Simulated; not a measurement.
## TaNO: Field gradients at the nuclei

The cell is a structure deposited in the COD, its atoms then relaxed with PBE in this cell.

Space group P2_1/c (No. 14); a = 4.9900, b = 5.0500, c = 5.2000 Å, β = 99.80°.

```
site  Wyckoff  site symmetry       x       y       z
  Ta       4e              1  0.2938  0.0456  0.2159
   N       4e              1  0.4428  0.7559  0.4798
   O       4e              1  0.0621  0.3258  0.3467
```

One atom of each set is listed.

Method: Kohn–Sham DFT, PBE, plane waves and PAW (field gradients read without the response of the frozen cores, which leaves them typically 4 to 6 % off), with spin–orbit coupling, 420 eV cutoff, Γ-centred 5×5×5 k-points, Fermi–Dirac smearing 0.02 eV.

Conventions: |V_zz| ≥ |V_yy| ≥ |V_xx|, η = (V_xx − V_yy)/V_zz, C_Q = eQV_zz/h.

181Ta: I = 7/2, Q = 3170 mb; ¹⁴N: I = 1, Q = 20.44 mb; O-17: I = 5/2, Q = -25.58 mb. Nuclear quadrupole moments: year-2017 set (Pyykkö).

```
site  atoms                             first shell  V_zz (10²¹ V/m²)     η  C_Q (MHz)
  Ta      4  3 O at 2.02–2.16 Å, 4 N at 2.06–2.17 Å            -12.19  0.77       -935
   N      4                     4 Ta at 2.06–2.17 Å              1.14  0.49      0.562
   O      4                     3 Ta at 2.02–2.16 Å             -3.07  0.88       1.90
```

Hardware: 1 thread of Intel Xeon Platinum 8175M CPU @ 2.50GHz (Skylake/Cascade Lake) (x86_64; 8 cores open to the job, memory cap 3.0 GiB, no GPU), a shared host with a load of 0.3 a core. Wall time 2.6 min, CPU time 2.6 min, peak memory 1.2 GiB.
